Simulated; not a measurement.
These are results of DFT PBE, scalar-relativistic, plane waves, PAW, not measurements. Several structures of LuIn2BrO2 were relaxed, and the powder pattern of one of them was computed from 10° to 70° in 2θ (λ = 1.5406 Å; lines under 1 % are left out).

Cu Kα1 powder pattern (kinematic, no thermal factors).
```csv
2θ (°),relative intensity
19.84,4
23.03,4
25.11,1
30.57,100
32.79,38
34.33,1
38.12,6
38.62,4
40.31,9
46.93,3
47.06,18
48.21,2
51.54,1
52.90,21
57.16,34
61.99,3
62.09,3
63.65,10
67.29,7
68.64,2
68.74,6
```

Question: Which structure gives it?
A. Space group R3m (No. 160), trigonal, a = 3.686 Å, c = 38.085 Å. Around Lu lie 1 O at 2.01 Å and 3 O at 2.17 Å; In on its first site is surrounded by 3 O at 2.49 Å; Br is surrounded by 3 In at 2.89 Å; around O on its first site lie 3 Lu at 2.17 Å; 2 more sites not described.
B. Space group P4mm (No. 99), tetragonal, a = 3.859 Å, c = 8.943 Å. Around Lu lie 4 O at 2.17 Å, 4 Br at 3.31 Å and 4 In at 3.49 Å; In on its first site is surrounded by 4 In at 3.52 Å, 4 Br at 3.82 Å, 4 In at 3.86 Å and 4 O at 3.91 Å; around Br lie 4 Lu at 3.31 Å, 4 O at 3.46 Å and 4 In at 3.82 Å; around O lie 2 Lu at 2.17 Å, 2 In at 2.26 Å, 4 O at 2.73 Å, 2 Br at 3.46 Å, 4 O at 3.86 Å and 2 In at 3.91 Å; 1 more site not described.
C. Space group P-3m1 (No. 164), trigonal, a = 3.506 Å, c = 11.287 Å. Lu is surrounded by 6 O at 2.29 Å, 6 Lu at 3.51 Å and 6 In at 3.78 Å; around In lie 3 O at 2.93 Å, 3 Br at 3.18 Å, 6 In at 3.51 Å and 3 Lu at 3.78 Å; Br has 6 In at 3.18 Å and 6 Br at 3.51 Å; O is surrounded by 3 Lu at 2.29 Å and 3 In at 2.93 Å.
D. Space group P4/mmm (No. 123), tetragonal, a = 4.443 Å, c = 6.415 Å. Lu has 4 O at 2.22 Å, 2 Br at 3.21 Å and 8 In at 3.54 Å; around In lie 4 O at 2.75 Å, 2 In at 3.17–3.24 Å, 4 Br at 3.52 Å and 4 Lu at 3.54 Å; around Br lie 2 Lu at 3.21 Å and 8 In at 3.52 Å; around O lie 2 Lu at 2.22 Å and 4 In at 2.75 Å.

Answer: B. Its strongest line, at 2θ = 30.57°, has d = λ/(2 sin θ) = 2.922 Å and is the (1 0 2) reflection of the conventional P4mm cell with a = 3.859 Å, c = 8.943 Å. The others have their strongest lines at 29.5° (A); 33.5° (C); 34.5° (D).

The cells needn't be stable.
